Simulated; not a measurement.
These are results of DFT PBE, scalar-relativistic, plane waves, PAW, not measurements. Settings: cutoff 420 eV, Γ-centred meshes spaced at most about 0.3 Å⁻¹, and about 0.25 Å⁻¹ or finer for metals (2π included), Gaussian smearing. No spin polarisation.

Temperature and zero-point effects are left out.

Question: Which of these relaxed structures of Ta₃Si₃N is the lowest in energy?
A.

```
CELL_PARAMETERS angstrom
4.91930 0.00000 0.00000
0.00000 4.91930 0.00000
0.00000 0.00000 4.91930
ATOMIC_POSITIONS crystal
Ta 0.50000 0.00000 0.00000
Ta 0.00000 0.50000 0.00000
Ta 0.00000 0.00000 0.50000
Si 0.50000 0.00000 0.50000
Si 0.50000 0.50000 0.00000
Si 0.00000 0.50000 0.50000
N 0.00000 0.00000 0.00000
```

B.

```
CELL_PARAMETERS angstrom
4.67370 0.00000 0.00000
0.00000 3.47511 0.00000
-0.33396 0.00000 7.38577
ATOMIC_POSITIONS crystal
Ta 0.51600 0.50000 0.84642
Ta 0.01043 0.00000 0.70618
Ta 0.02862 0.50000 0.11328
Si 0.88177 0.00000 0.35682
Si 0.49539 0.00000 0.57577
Si 0.53916 0.50000 0.22355
N 0.02064 0.50000 0.84465
```

C.

```
CELL_PARAMETERS angstrom
5.39561 0.00000 0.00000
-2.69781 4.67274 0.00000
0.00000 0.00000 4.06924
ATOMIC_POSITIONS crystal
Ta 0.33333 0.66667 0.50000
Ta 0.66667 0.33333 0.50000
Ta 0.00000 0.00000 0.50000
Si 0.35610 0.00000 0.00000
Si 0.00000 0.35610 0.00000
Si 0.64390 0.64390 0.00000
N 0.00000 0.00000 0.00000
```

D.

```
CELL_PARAMETERS angstrom
3.89357 2.24795 1.89381
-3.89357 2.24795 1.89381
0.00000 -4.49591 1.89381
ATOMIC_POSITIONS crystal
Ta 0.16781 0.55087 0.55087
Ta 0.55087 0.55087 0.16781
Ta 0.55087 0.16781 0.55087
Si 0.04815 0.70705 0.04815
Si 0.04815 0.04815 0.70705
Si 0.70705 0.04815 0.04815
N 0.18081 0.18081 0.18081
```

E.

```
CELL_PARAMETERS angstrom
2.94088 1.69792 3.62196
-2.94088 1.69792 3.62196
0.00000 -3.39584 3.62196
ATOMIC_POSITIONS crystal
Ta 0.84324 0.15676 0.50000
Ta 0.50000 0.84324 0.15676
Ta 0.15676 0.50000 0.84324
Si 0.67551 0.32449 0.00000
Si 0.00000 0.67551 0.32449
Si 0.32449 0.00000 0.67551
N 0.50000 0.50000 0.50000
```

Answer: D. The next of these, C, lies 56 meV/atom higher. Forms: D R3m; C P-62m; E R32; B Pm; A Pm-3m. Counting Si or Ta atoms around N (for each partner element, those within 1.25 times its shortest distance or 1.15 times the sum of covalent radii, where it is the nearest in units of that sum or under 1.3; a plus sign parts groups by distance over the sum of covalent radii): D has N 3+3; C has N 2+3; E has N 3; B has N 3+2; A has N 6. B holds Si–Si chains (shortest 2.48 Å) (bonds between like non-metal atoms; other contacts aren't counted). All come from invented guesses.

These runs have no spin–orbit coupling, which can matter for Ta. Cells relaxed within their symmetry can be saddle points. Some types were kept out of the candidates beforehand, so the set may lack a known form.
